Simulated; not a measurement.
## What moves the gap on the k mesh of NaI?

```xyz
2
Lattice="0.0000 3.5814 3.5814 3.5814 0.0000 3.5814 3.5814 3.5814 0.0000" Properties=species:S:1:pos:R:3 pbc="T T T"
Na    0.0000    0.0000    0.0000
I     1.7907    1.7907    1.7907
```

Atoms are numbered in the order listed.

The cell was built from the zincblende type and relaxed in the same program, and has space group F-43m; it needn't be a known or the stable phase.

Level of theory: DFT, PBE, all-electron LAPW, scalar-relativistic.

The runs use a Γ-centred 10×10×10 k mesh, Fermi–Dirac smearing of 0.05 eV, basis error target 1 meV/atom, no spin polarisation.

Spin–orbit coupling is off unless a change turns it on.

Spin–orbit coupling changes the gaps of such heavy atoms strongly.

In this reference run the gap on the k mesh is 3.77 eV. Each change below is made alone, on the same k mesh, with fractional coordinates held unless an atom is moved; x, y and z are the Cartesian axes.

Problem. Order the changes by the shift of the gap on the k mesh, most negative first.
A. functional lda
B. no relativity
C. volume scaled by 0.96
D. functional pbesol
E. volume scaled by 1.02
F. functional r2scan

Solution. A (-0.33 eV), D (-0.09 eV), E (-0.03 eV), C (+0.07 eV), B (+0.42 eV), F (+0.59 eV).

Run times: 7 timed runs behind this (inputs of 2 atoms) needed 9.8 to 15 s of wall time each (median 11 s), on one thread (processor not recorded). The program was a development build.
